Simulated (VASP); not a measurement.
# GaN: G0W0 on PBEsol

GaN, F-43m (no. 216), 2 atoms in the cell. PBEsol, GW; PAW potentials Ga_d_GW, N_GW (PBE set).

GW scheme: G0W0; Iterations: 1; Orbital cutoff (eV): 450; Response cutoff (eV): 200; Empty bands, in units of the plane waves under the response cutoff: 0.8; Frequency points: 64.

## Input

INCAR.step1:
```
SYSTEM = GaN
  PREC = Accurate
  ENCUT = 450
  ISMEAR = 0
  SIGMA = 0.05
  LASPH = .TRUE.
  LREAL = .FALSE.
  GGA = PS
  ALGO = Normal
  EDIFF = 1E-8
  NELM = 150
  LWAVE = .TRUE.
  LCHARG = .FALSE.
```

INCAR.step2, as INCAR.step1 but for:
```
- ALGO = Normal
- NELM = 150
+ ALGO = Exact
+ NELM = 1
+ ISTART = 1
+ NBANDS = 124
+ LOPTICS = .TRUE.
```

INCAR.step3:
```
SYSTEM = GaN
  PREC = Accurate
  ENCUT = 450
  ISMEAR = 0
  SIGMA = 0.05
  LASPH = .TRUE.
  LREAL = .FALSE.
  GGA = PS
  ALGO = EVGW0
  NBANDS = 124
  NBANDSGW = 13
  ENCUTGW = 200
  NOMEGA = 64
  PRECFOCK = Low
  ISTART = 1
  LWAVE = .FALSE.
  LCHARG = .FALSE.
  NELMGW = 1
  OMEGAMAX = 20
```

KPOINTS:
```
Automatic mesh
0
Gamma
  6 6 6
  0 0 0
```

POSCAR:
```
GaN
1.0
    0.0000000000      2.2535006075      2.2535006075
    2.2535006075      0.0000000000      2.2535006075
    2.2535006075      2.2535006075      0.0000000000
Ga N
1 1
Direct
    0.0000000000      0.0000000000      0.0000000000
    0.2500000000      0.2500000000      0.2500000000
```

Commands (each step's output is kept before the next begins):
```
cat potpaw_PBE.64/Ga_d_GW/POTCAR potpaw_PBE.64/N_GW/POTCAR > POTCAR
cp INCAR.step1 INCAR
mpirun -np 4 vasp_std > vasp.out
cp INCAR.step2 INCAR
mpirun -np 4 vasp_std > vasp.out
cp INCAR.step3 INCAR
mpirun -np 4 vasp_std > vasp.out
```

## Result

- Quasiparticle gap on the mesh (eV): 2.91
- Gap of the starting point on the mesh (eV): 1.69
- Quasiparticle gap at the zone centre (eV): 2.91
- Starting gap at the zone centre (eV): 1.69
- Correction of the gap between the band edges on the mesh (eV): 1.22
- Shift of the valence top (eV): -0.66
- Shift of the conduction bottom (eV): 0.56
- Z of the valence top at the zone centre: 0.76

Levels near the gap:

| k point | band | start (eV) | quasiparticle (eV) |
|---|---|---|---|
| 0 0 0 | 6 | -8.17 | -10.99 |
| 0 0 0 | 7 | 4.96 | 4.30 |
| 0 0 0 | 8 | 4.96 | 4.30 |
| 0 0 0 | 9 | 4.96 | 4.30 |
| 0 0 0 | 10 | 6.65 | 7.21 |
| 0 0 0 | 11 | 15.16 | 15.96 |
| 0 0 0 | 12 | 15.16 | 15.96 |
| 0 0 0 | 13 | 15.16 | 15.96 |

VASP 6.6.1 took 122 s on 4 cores (AMD EPYC 9R45 (Zen 5)), a shared host.
